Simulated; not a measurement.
**Be started on a Sn site in chalcopyrite ZnSnP2, 64 atoms, charge 0**

Computed with an electronic-structure code, DFT, PBEsol, PAW, plane waves.

Command:

```sh
dft run in.yaml --threads 8 --pin off --max-ram 118750MiB --runs-dir r --events-out ev --progress --plain --backend cuda --devices 0, --max-vram 170GiB
```

The input less its lattice and atoms (starting moments on atoms near the defect: 2 μB in all):

```yaml
crystal:
  symmetry: { detect: false }
kpoints:
  mp_grid: { grid: [1, 1, 1], shift: [0.25, 0.25, 0.25] }
hamiltonian:
  xc: pbesol
magnetization:
  spin_polarized: true
scf:
  occupations: { method: fermi_dirac, width: 0.01 }
relax:
  f_tol: 0.03
  max_steps: 80
  escape_saddle: false
  adjacent_minimum: "off"
output:
  forces: true
  eigenvalues: true
  populations: true
```

Start:

```xyz
64
Lattice="11.2438 -0.0002 -0.0001 -0.0002 11.2438 -0.0001 -0.0001 -0.0001 11.2810" Properties=species:S:1:pos:R:3 pbc="T T T"
Zn   11.2352    0.0311    0.0165
Zn    0.0142    5.6199    0.0158
Zn    5.6133   11.2326    0.0008
Zn    5.6067    5.6182   11.2578
Zn    0.0087    2.8214    2.8105
Zn   11.2346    8.4331    2.8659
Zn    5.6186    2.8290    2.8155
Zn    5.6019    8.4180    2.8015
Zn    2.7888    0.0118    8.4698
Zn    2.8216    5.6156    8.4633
Zn    8.4059   11.2198    8.4650
Zn    8.4458    5.6175    8.5024
Zn    2.7912    2.7751    5.6386
Zn    2.8265    8.4207    5.6306
Zn    8.4059    2.8054    5.6270
Zn    8.4545    8.4221    5.6209
Sn    0.0076   11.2377    5.6519
Sn   11.2393    5.6550    5.6146
Sn    5.6112   11.2380    5.6574
Sn    2.7997   11.2151    2.8319
Sn    2.7952    5.6052    2.8408
Sn    8.4456    0.0220    2.7979
Sn    8.4676    5.6285    2.8350
Sn    2.7874    2.8500   11.2698
Sn    2.8405    8.4173   11.2664
Sn    8.4503    2.7897    0.0133
Sn    8.4180    8.4379   11.2667
Sn   11.2251    2.8275    8.4275
Sn   11.2063    8.4452    8.4498
Sn    5.6289    2.8306    8.4717
Sn    5.6313    8.4539    8.4592
Be    5.6257    5.6174    5.6131
P     1.2284    1.4119    1.4197
P     1.2840    7.0591    1.4193
P     6.8813    1.3983    1.4038
P     6.8749    7.0006    1.3952
P     1.5589    1.3705    7.0225
P     1.5343    7.0168    7.0299
P     7.1232    1.4153    7.0782
P     7.2022    7.0246    7.0557
P     4.3585    4.2211    1.4249
P     4.3479    9.8377    1.3649
P     9.9988    4.2382    1.3947
P     9.9389    9.8258    1.3771
P     4.2211    1.5439    4.2086
P     4.2478    7.1684    4.2284
P     9.8567    1.5269    4.2082
P     9.8556    7.1646    4.2219
P     1.3997    4.0879    4.2467
P     1.4100    9.6826    4.2100
P     7.0137    4.0676    4.2108
P     7.0464    9.7049    4.2116
P     4.2247    1.2502    9.8692
P     4.2479    6.9132    9.9108
P     9.8295    1.2660    9.8697
P     9.8319    6.8367    9.8951
P     4.0691    4.2435    7.0502
P     4.0780    9.8414    7.0116
P     9.6783    4.2183    7.1041
P     9.6910    9.8188    7.0050
P     1.4009    4.3482    9.8970
P     1.4080    9.9968    9.8554
P     7.0419    4.3544    9.8591
P     7.0499    9.9620    9.8563
```

Steps:

```csv
step,energy less the first (eV),largest force component (eV/Å)
start,0.000,1.239
1,-1.253,0.524
2,-1.570,0.343
3,-1.598,0.083
4,-1.600,0.047
5,-1.602,0.017
```

A structure on the way, about -1.57 eV from the start:

```xyz
64
Lattice="11.2438 -0.0002 -0.0001 -0.0002 11.2438 -0.0001 -0.0001 -0.0001 11.2810" Properties=species:S:1:pos:R:3 pbc="T T T"
Zn   11.2399    0.0122   11.2808
Zn   11.2337    5.6266   11.2785
Zn    5.6214   11.2390   11.2648
Zn    5.6102    5.6203   11.2641
Zn    0.0017    2.8256    2.8178
Zn    0.0103    8.4170    2.8252
Zn    5.6782    2.8837    2.8856
Zn    5.5779    8.3665    2.8760
Zn    2.8155    0.0084    8.4556
Zn    2.8719    5.5690    8.3779
Zn    8.4104   11.2116    8.4522
Zn    8.3628    5.6616    8.3756
Zn    2.8663    2.8859    5.6821
Zn    2.8824    8.3796    5.5999
Zn    8.3507    2.8617    5.5984
Zn    8.3613    8.3391    5.6676
Sn    0.0017   11.2405    5.6546
Sn    0.0016    5.6174    5.6405
Sn    5.6263    0.0084    5.6513
Sn    2.8421    0.0134    2.8486
Sn    2.9127    5.6846    2.9316
Sn    8.4269    0.0049    2.8422
Sn    8.3550    5.5889    2.9153
Sn    2.8367    2.8354    0.0170
Sn    2.8323    8.4248    0.0025
Sn    8.4321    2.8257    0.0049
Sn    8.4286    8.4268    0.0076
Sn    0.0043    2.8278    8.4680
Sn   11.2431    8.4282    8.4550
Sn    5.5779    2.9030    8.3798
Sn    5.6571    8.3390    8.3654
Be    5.6064    5.6120    5.6569
P     1.2753    1.3981    1.4076
P     1.3042    6.9887    1.4221
P     6.8725    1.4117    1.4132
P     6.8790    7.0100    1.4085
P     1.5618    1.4370    7.0405
P     1.5574    7.0291    7.0367
P     7.1639    1.4225    7.0580
P     6.9447    6.8181    6.8319
P     4.3681    4.2338    1.4421
P     4.3711    9.8320    1.4275
P     9.9475    4.2450    1.4364
P     9.9752    9.8429    1.4190
P     4.2357    1.5771    4.2481
P     4.4225    7.0089    4.4249
P     9.8320    1.5657    4.2424
P     9.8341    7.1621    4.2263
P     1.4152    4.0839    4.2175
P     1.4148    9.6805    4.2235
P     6.8456    4.2586    4.4060
P     7.0064    9.6790    4.2277
P     4.2254    1.2984    9.8397
P     4.2009    6.8671    9.8310
P     9.8165    1.2587    9.8435
P     9.7989    6.8666    9.8271
P     4.2580    4.3881    6.8578
P     4.0763    9.8161    7.0337
P     9.6771    4.2028    7.0229
P     9.6652    9.7902    7.0122
P     1.4296    4.3717    9.8583
P     1.4131    9.9728    9.8687
P     7.0330    4.3592    9.8494
P     6.9990    9.9257    9.8380
```

End:

```
Zn Sn Be P
1.0
    11.24383   -0.00024   -0.00005
    -0.00024   11.24383   -0.00005
    -0.00005   -0.00005   11.28096
Zn Sn Be P
16 15 1 32
Cartesian
  11.2406 0.0024 11.2755
  11.2296 5.6252 11.2792
  5.6207 11.2366 11.2625
  5.6121 5.6162 11.2679
  0.0019 2.8215 2.8193
  0.0058 8.4196 2.8085
  5.6848 2.8670 2.8892
  5.5743 8.3613 2.8838
  2.8174 11.2426 8.4562
  2.8599 5.5628 8.3822
  8.4221 11.2229 8.4492
  8.3556 5.6678 8.3626
  2.8640 2.8898 5.6925
  2.8783 8.3776 5.5971
  8.3519 2.8594 5.5950
  8.3578 8.3386 5.6732
  0.0048 0.0004 5.6573
  0.0034 5.6254 5.6392
  5.6281 0.0006 5.6596
  2.8347 0.0137 2.8486
  2.8978 5.6782 2.9155
  8.4292 0.0073 2.8401
  8.3573 5.5987 2.9069
  2.8337 2.8330 0.0207
  2.8325 8.4258 0.0150
  8.4293 2.8285 0.0151
  8.4283 8.4271 0.0020
  0.0004 2.8265 8.4691
  11.2431 8.4296 8.4650
  5.5857 2.8899 8.4066
  5.6662 8.3422 8.3893
  5.5983 5.6004 5.6656
  1.2740 1.3974 1.3985
  1.2976 6.9967 1.4150
  6.8735 1.4091 1.4076
  6.8786 7.0160 1.3993
  1.5585 1.4320 7.0424
  1.5556 7.0335 7.0376
  7.1641 1.4285 7.0541
  6.9708 6.8495 6.8433
  4.3711 4.2308 1.4394
  4.3731 9.8325 1.4316
  9.9496 4.2444 1.4380
  9.9733 9.8455 1.4069
  4.2341 1.5680 4.2495
  4.4063 7.0151 4.4065
  9.8350 1.5641 4.2377
  9.8371 7.1703 4.2217
  1.4150 4.0828 4.2153
  1.4111 9.6833 4.2173
  6.8581 4.2453 4.3838
  7.0123 9.6861 4.2178
  4.2170 1.2936 9.8398
  4.1957 6.8735 9.8320
  9.8170 1.2661 9.8509
  9.7993 6.8656 9.8228
  4.2431 4.3661 6.8819
  4.0792 9.8093 7.0378
  9.6821 4.2043 7.0179
  9.6742 9.7971 7.0115
  1.4277 4.3681 9.8605
  1.4177 9.9723 9.8705
  7.0387 4.3659 9.8499
  7.0098 9.9395 9.8368
```

The run converged.

Time: 7.8 s of wall time on one NVIDIA GB200 with 8 processor threads, on a host shared with other runs; peak host memory 2.2 GiB.

Question: How much energy did the relaxation gain, and which atom moved most?

Answer: 1.60 eV in 5 steps, from a start with small random displacements; atom 40 (P) moved 0.36 Å, the median atom 0.05 Å (drift of the whole cell removed).

The moment started at 2 μB and ended at 0.0 μB; no other spin state is shown. The program warned that the state may not be the lowest. The one k point has no symmetry partners, which can distort the end along one axis.
